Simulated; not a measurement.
## A strain series on MgTe (zincblende): isotropic on every length

Zincblende MgTe, relaxed with r2SCAN, then strained (isotropic on every length; changes of length per length, axes as in the cell below) with the atoms relaxed again within the symmetry that is left. Space group F-43m (No. 216), cubic; a = 6.466 Å in the conventional setting, 33.80 Å³ an atom. Mg has 4 Te at 2.80 Å; Te has 4 Mg at 2.80 Å. Note: simulated data, non-magnetic, for a generated structure that need not be the stable one.

```
CELL_PARAMETERS angstrom
0.00000 3.23311 3.23311
3.23311 0.00000 3.23311
3.23311 3.23311 0.00000
ATOMIC_POSITIONS crystal
Mg 0.00000 0.00000 0.00000
Te 0.25000 0.25000 0.25000
```

Gaps are the least over each mesh (PBE 8×8×8, r2SCAN 8×8×8, HSE06 6×6×6 when unstrained) and the special points, which keep their unstrained names; stress is the change from the unstrained cell, compression positive.

| strain (%) | gap, PBE (eV) | gap, r2SCAN (eV) | gap, HSE06 (eV) | edges, HSE06 | mean stress, r2SCAN (GPa) | energy rise, r2SCAN (meV/atom) |
| --- | --- | --- | --- | --- | --- | --- |
| -4.0 | 2.657 | 3.048 | 3.373 | Γ → X | +5.88 | 64.2 |
| -2.11 | 2.707 | 3.142 | 3.473 | Γ → X | +2.73 | 16.7 |
| 0.0 | 2.416 | 3.104 | 3.267 | Γ | 0.00 | 0.0 |
| +2.0 | 2.159 | 2.825 | 2.987 | Γ | -1.97 | 13.5 |
| +2.39 | 2.111 | 2.773 | 2.934 | Γ | -2.29 | 19.1 |
| +4.34 | 1.881 | 2.523 | 2.680 | Γ | -3.67 | 59.0 |

With HSE06 the edges change from Γ → X (indirect) to Γ (direct) between -2.11 and 0.0 %. With r2SCAN the edges change from Γ → X (indirect) to Γ (direct) between -2.11 and 0.0 %. With PBE the edges change from Γ → X (indirect) to Γ (direct) between -4.0 and -2.11 %.

Spin-orbit coupling is left out, which matters wherever the heavy atoms make up the band edges.

The meshes of the hybrids are coarse, so their gaps aren't converged to the digits shown.

Wall time of the runs with 2 atoms in the input: PBE single point (6 runs), 1.5 to 4 s each; r2SCAN single point (6 runs), 3.3 to 9 s each; HSE06 single point (6 runs), 44 s to 3.3 min each. They ran on 2 to 4 threads of Arm Neoverse V2 (where recorded). This isn't a like-for-like benchmark. Some hosts were shared with other jobs. The program was a development build.
